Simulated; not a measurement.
System: GdCu₅, a cell derived from the structure in space group 191 by a strain and random displacements, 12 atoms in the cell.

```
CELL_PARAMETERS angstrom
-0.16849 0.00050 8.07567
5.10012 -0.01954 -0.10443
-2.56699 4.35985 0.05249
ATOMIC_POSITIONS crystal
Gd 0.80541 0.81087 0.06502
Cu 0.05274 0.36436 0.58621
Cu 0.80149 0.52049 0.41967
Cu 0.04850 0.86399 0.56749
Cu 0.80317 0.17842 0.72495
Cu 0.05836 0.32964 0.06123
Gd 0.31061 0.84557 0.06457
Cu 0.54814 0.33379 0.57045
Cu 0.30942 0.53063 0.41263
Cu 0.54924 0.81662 0.55005
Cu 0.30515 0.17328 0.73662
Cu 0.54507 0.32114 0.05180
```

Code and potentials: all-electron LAPW, inner shells by Dirac's equation. Settings: k-mesh 1×3×3 Γ-centred; Fermi–Dirac smearing of 0.15 eV; starting moments Gd1 7, Gd7 7 μB; no spin–orbit coupling.

One run gave:

```yaml
Pressure: -0.80 GPa
```

```json
{"atom": "Gd1", "Fx (eV/Å)": "1.042", "Fy (eV/Å)": "0.225", "Fz (eV/Å)": "0.001", "moment (μB)": "7.04"}
{"atom": "Cu2", "Fx (eV/Å)": "0.192", "Fy (eV/Å)": "-0.362", "Fz (eV/Å)": "0.255", "moment (μB)": "0.02"}
{"atom": "Cu3", "Fx (eV/Å)": "-0.438", "Fy (eV/Å)": "-0.518", "Fz (eV/Å)": "0.069", "moment (μB)": "0.00"}
{"atom": "Cu4", "Fx (eV/Å)": "-0.646", "Fy (eV/Å)": "-0.295", "Fz (eV/Å)": "0.199", "moment (μB)": "0.02"}
{"atom": "Cu5", "Fx (eV/Å)": "-0.563", "Fy (eV/Å)": "0.139", "Fz (eV/Å)": "-0.289", "moment (μB)": "0.00"}
{"atom": "Cu6", "Fx (eV/Å)": "0.295", "Fy (eV/Å)": "0.691", "Fz (eV/Å)": "-0.238", "moment (μB)": "0.02"}
{"atom": "Gd7", "Fx (eV/Å)": "-0.208", "Fy (eV/Å)": "0.246", "Fz (eV/Å)": "-0.237", "moment (μB)": "7.04"}
{"atom": "Cu8", "Fx (eV/Å)": "0.164", "Fy (eV/Å)": "-0.293", "Fz (eV/Å)": "0.260", "moment (μB)": "0.02"}
{"atom": "Cu9", "Fx (eV/Å)": "-0.547", "Fy (eV/Å)": "-0.424", "Fz (eV/Å)": "-1.028", "moment (μB)": "0.00"}
{"atom": "Cu10", "Fx (eV/Å)": "0.669", "Fy (eV/Å)": "0.425", "Fz (eV/Å)": "0.720", "moment (μB)": "0.02"}
{"atom": "Cu11", "Fx (eV/Å)": "0.038", "Fy (eV/Å)": "-0.237", "Fz (eV/Å)": "-0.335", "moment (μB)": "0.00"}
{"atom": "Cu12", "Fx (eV/Å)": "0.001", "Fy (eV/Å)": "0.404", "Fz (eV/Å)": "0.623", "moment (μB)": "0.02"}
```
Site moments are counted near each atom and needn't add up to the net moment.

Problem. Which level of theory was it?
A. r²SCAN
B. PBE

Solution. A. All runs:

```json
{"level": "PBE", "pressure (GPa)": "3.48", "rms force (eV/Å)": "0.817"}
{"level": "r²SCAN", "pressure (GPa)": "-0.80", "rms force (eV/Å)": "0.773"}
```

The k-mesh is coarse, so these values belong to this mesh and can lie far from the converged ones. With an open f shell the self-consistent state may not be the lowest one.
